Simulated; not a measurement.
An input and the part of its output that reports the observables at the nuclei.

The cell is a structure deposited in the COD, relaxed with PBE at fixed cell and then changed (volume scaled by 1.06, ions relaxed).

```yaml
crystal:
  lattice:
    - [3.749116348, 0.0, 0.0]
    - [0.0, 6.338932917, 0.0]
    - [0.0, 0.0, 7.946862338]
  atoms:
    - { symbol: Ta, position: [0.5, 0.5, 0.5] }
    - { symbol: Ta, position: [0.5, 0.5, 0.0] }
    - { symbol: Ta, position: [0.0, 0.0, 0.5] }
    - { symbol: Ta, position: [0.0, 0.0, 0.0] }
    - { symbol: O, position: [0.9985784911, 0.6779745144, 0.5] }
    - { symbol: O, position: [0.0014215089, 0.3220254856, 0.5] }
    - { symbol: O, position: [0.0014215089, 0.6779745144, 0.0] }
    - { symbol: O, position: [0.9985784911, 0.3220254856, 0.0] }
    - { symbol: O, position: [0.5, 0.5, 0.75] }
    - { symbol: O, position: [0.5, 0.5, 0.25] }
    - { symbol: O, position: [0.5, 0.0, 0.5] }
    - { symbol: O, position: [0.5, 0.0, 0.0] }
    - { symbol: O, position: [0.0, 0.0, 0.75] }
    - { symbol: O, position: [0.0, 0.0, 0.25] }
kpoints:
  mp_grid: { grid: [7, 4, 3] }
scf:
  occupations: { method: fermi_dirac, width: 0.02 }
hamiltonian:
  xc: pbe
  pseudopotentials: { kind: paw }
output:
  forces: true
  stress: true
  populations: true
  efg:
    quadrupole_moments_barn: { Ta: 3.17, O: -0.02558 }
    contact_densities: true
  write_density: true
  write_potential: true
  elf: true
  volumetric_format: npy
relax:
  f_tol: 0.02
  max_steps: 60
```

```sh
dft run input.yaml --threads 4 --pin off --max-ram 8192MiB --backend cpu --events-out ev --progress --plain --runs-dir out
```

The run relaxes the ions first, and the block belongs to the relaxed positions.

Of the output, the block on the nuclei alone is shown; the set-up, the SCF iterations, energies, forces and stress are cut. One atom of each set with nearly equal values is shown.

```
--- PAW observables at the nuclei: V_zz in 10²¹ V/m², potentials from the cell's mean, atoms counted from 1 ---
  atom   1  Ta V_zz =   +66.942071   η = 0.7356   by run symmetry: allowed   C_q = +5131.1271 MHz
            electrostatic potential = -14483.778060 V   contact ρ = 8154467.525495 e/Å³
  atom   3  Ta V_zz =   +42.923718   η = 0.9632   by run symmetry: allowed   C_q = +3290.1141 MHz
            electrostatic potential = -14487.242396 V   contact ρ = 8154550.157110 e/Å³
  atom   5  O  V_zz =    +6.487323   η = 0.6782   by run symmetry: allowed   C_q = -4.0125 MHz
            electrostatic potential = -624.907669 V   contact ρ = 2157.066879 e/Å³
  atom   9  O  V_zz =    -3.077903   η = 0.2341   by run symmetry: allowed   C_q = +1.9037 MHz
            electrostatic potential = -624.692410 V   contact ρ = 2157.781684 e/Å³
  atom  11  O  V_zz =    +6.438480   η = 0.1883   by run symmetry: allowed   C_q = -3.9823 MHz
            electrostatic potential = -625.756628 V   contact ρ = 2157.383880 e/Å³
  atom  13  O  V_zz =    -2.795932   η = 0.3009   by run symmetry: allowed   C_q = +1.7293 MHz
            electrostatic potential = -626.658001 V   contact ρ = 2157.171876 e/Å³
```

The relaxation (3 steps) took 17 s of wall time (66 s of CPU time) and 0.77 GiB at its peak, on 4 threads of Arm Neoverse V1 (aarch64; 8 cores open to the job, memory cap 8.0 GiB, no GPU), a shared host with a load of 0.3 a core.

This high-symmetry form of Ta2O5 is unstable when cold, to bending of the straight metal–oxygen–metal chains of this idealised model. The symmetry of the cell holds that distortion back, wholly or in part, and it would change the field gradients, the more the larger the distortion. Without spin–orbit coupling the gradients at and beside Ta can be off by some per cent, at some sites by more. With these PAW files V_zz is typically within 2 to 3 % of all-electron values, but misses above 10 % occur on Ta. With a gap of 0.3 eV on this mesh, the gradients can still move by some per cent as the k-mesh gets denser. At this changed cell the PBE pressure is -5 GPa.
